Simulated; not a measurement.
A relaxation of cell and atoms of MoS2 (2H monolayer) with the program, at the level LDA. It starts from the PBE minimum.

```yaml
crystal:
  lattice:
    - [3.1851968054, 0.0, 0.0]
    - [-1.5925984027, 2.7584613495, 0.0]
    - [0.0, 0.0, 30.5725179208]
  atoms:
    - { symbol: Mo, position: [0.3333333333, 0.6666666667, 0.2943820337] }
    - { symbol: S, position: [0.6666666667, 0.3333333333, 0.3454923977] }
    - { symbol: S, position: [0.6666666667, 0.3333333333, 0.2432716697] }
  periodic: [true, true, false]
kpoints:
  mp_grid: { grid: [12, 12, 1] }
hamiltonian:
  xc: lda
scf:
  occupations: { method: fermi_dirac, width: 0.02 }
relax:
  f_tol: 0.005
  cell: {}
output:
  write_density: true
  write_potential: true
  elf: true
  volumetric_format: npy
```

The trajectory has 5 recorded frames, each with positions in Å and forces in eV/Å. The last, and any step after a large change of cell, is solved on a basis re-selected at its cell; pressure is positive in compression.

Step 1: energy 0.0 meV/atom from step 1, largest force component 0.608 eV/Å
```xyz
3
Lattice="3.1852 0.0000 0.0000 -1.5926 2.7585 0.0000 0.0000 0.0000 30.5725" Properties=species:S:1:pos:R:3:forces:R:3 pbc="T T F"
Mo    0.0000    1.8390    9.0000    0.0000    0.0000    0.0000
S     1.5926    0.9195   10.5626    0.0000    0.0000   -0.6076
S     1.5926    0.9195    7.4374    0.0000    0.0000    0.6076
```

Task: How does the relaxation go on, and where does it end?

Result:
Step 2: energy -19.6 meV/atom from step 1, largest force component 0.046 eV/Å
```xyz
3
Lattice="3.1107 0.0000 0.0000 -1.5553 2.6939 0.0000 0.0000 0.0000 30.5725" Properties=species:S:1:pos:R:3:forces:R:3 pbc="T T F"
Mo    0.0000    1.7960    9.0000    0.0000    0.0000    0.0000
S     1.5553    0.8980   10.5538    0.0000    0.0000    0.0460
S     1.5553    0.8980    7.4462    0.0000    0.0000   -0.0460
```

Step 3: energy -19.9 meV/atom from step 1, largest force component 0.012 eV/Å
```xyz
3
Lattice="3.1215 0.0000 0.0000 -1.5608 2.7033 0.0000 0.0000 0.0000 30.5725" Properties=species:S:1:pos:R:3:forces:R:3 pbc="T T F"
Mo    0.0000    1.8022    9.0000    0.0000    0.0000    0.0000
S     1.5608    0.9011   10.5517    0.0000    0.0000    0.0118
S     1.5608    0.9011    7.4483    0.0000    0.0000   -0.0118
```

Step 4: energy -19.9 meV/atom from step 1, largest force component 0.005 eV/Å
```xyz
3
Lattice="3.1199 0.0000 0.0000 -1.5599 2.7019 0.0000 0.0000 0.0000 30.5725" Properties=species:S:1:pos:R:3:forces:R:3 pbc="T T F"
Mo    0.0000    1.8013    9.0000    0.0000    0.0000    0.0000
S     1.5599    0.9006   10.5531    0.0000    0.0000   -0.0046
S     1.5599    0.9006    7.4469    0.0000    0.0000    0.0046
```

Step 5: energy -19.9 meV/atom from step 1, largest force component 0.005 eV/Å
```xyz
3
Lattice="3.1199 0.0000 0.0000 -1.5599 2.7019 0.0000 0.0000 0.0000 30.5725" Properties=species:S:1:pos:R:3:forces:R:3 pbc="T T F"
Mo    0.0000    1.8013    9.0000    0.0000    0.0000    0.0000
S     1.5599    0.9006   10.5531    0.0000    0.0000   -0.0046
S     1.5599    0.9006    7.4469    0.0000    0.0000    0.0046
```

In 4 steps the area changed by -4.1 %; between the first SCF and the last, each on a basis chosen for its cell, the energy fell by 19.9 meV an atom. Final cell: the sheet's in-plane cell has a = 3.120 Å, b = 3.120 Å (γ = 120.0°), and its outermost atoms lie 3.11 Å apart along the normal. Mo is surrounded by 6 S at 2.38 Å; S is surrounded by 3 Mo at 2.38 Å.

Command: `dft run input.yaml --threads 4 --pin off --max-ram 7372MiB --backend cpu --events-out ev --progress --plain --runs-dir out`. It took 12 s on 4 threads of Arm Neoverse V2, with other jobs on the host, load about 0.8 per core; peak host memory 0.5 GiB.

(Simulation; spin polarisation is off.)
